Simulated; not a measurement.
`[OH][SnH2][F]` + `F[C](F)F`• → `[OH][SnH][F]`• + trifluoromethane at 700 K and 1 bar (hydrogen abstraction from the Sn–H bond).

Program: an electronic-structure code. Geometries: PBE0-D4/def2-TZVP. ΔE: electronic, gas phase. CBS: MP2 limit from def2 TZ/QZ plus the TZ coupled-cluster correction, frozen cores. This one scheme is used for every species. No spin–orbit coupling; open shells (•) take unrestricted orbitals. def2 core potentials past Kr. For Sn outer-core shells are correlated without core-valence functions, which leaves a few kJ/mol of doubt a bond. Each species was taken in one conformer, which may not be the lowest.

```json
{"species": "`[OH][SnH2][F]`", "CCSD(T)/CBS energy (Eh)": "-390.83308", "H − E (kJ/mol)": "129.4", "S (J/(mol·K))": "387.4"}
{"species": "`F[C](F)F`•", "CCSD(T)/CBS energy (Eh)": "-337.34656", "H − E (kJ/mol)": "68.7", "S (J/(mol·K))": "315.8"}
{"species": "`[OH][SnH][F]`•", "CCSD(T)/CBS energy (Eh)": "-390.20713", "H − E (kJ/mol)": "102.1", "S (J/(mol·K))": "379.5"}
{"species": "`FC(F)F`", "CCSD(T)/CBS energy (Eh)": "-338.02896", "H − E (kJ/mol)": "105.5", "S (J/(mol·K))": "315.2"}
```

H − E and S are ideal-gas, rigid-rotor, harmonic terms from PBE0-D4/def2-TZVP, for one conformer and one mirror image of each species, with the whole ground term of open shells counted as degenerate. 1 Eh = 2625.50 kJ/mol, R = 8.31446 J/(mol·K).

Problem. By hand: ΔE, ΔH, ΔS and ΔG.

Solution. ΔE = (-390.20713) + (-338.02896) − (-390.83308) − (-337.34656) = -0.05645 Eh = -148.2 kJ/mol. Δ(H − E) = 102.1 + 105.5 − 129.4 − 68.7 = 9.5, so ΔH = -138.7 kJ/mol. ΔS = 379.5 + 315.2 − 387.4 − 315.8 = -8.5 J/(mol·K). ΔG = -138.7 − 700 × (-8.5)/1000 = -132.8 kJ/mol.

Problem. By hand: the equilibrium constant, and the temperature at which ΔG would vanish if ΔH and ΔS stayed fixed.

Solution. log₁₀ K = −ΔG/(RT ln 10) = 9.9. ΔG = 0 at ΔH/ΔS = 16318 K, far beyond where these terms or the molecules hold.

The number of gas molecules stays the same, so ΔS is small and ΔH decides. A doubt of 5 kJ/mol in ΔE shifts log₁₀ K by 0.4 here. Other conformers and mirror images would add mixing entropy, several J/(mol·K) or more a flexible species. These are equilibria of isolated gas molecules and say nothing of rates. Largest T1 diagnostic: 0.018 (customary marks: 0.02 for closed shells, 0.045 for open ones).

Wall times of runs on species here (4 to 6 atoms): PBE0-D4/def2-TZVP relaxation (4 runs), 3.8 to 24 s each; PBE0-D4/def2-TZVP vibrational analysis (4 runs), 11 to 61 s each. They ran on 2 to 4 threads of AMD EPYC 7R13 or Arm Neoverse V2 (where recorded). Some hosts were shared with other jobs. The program was a development build.
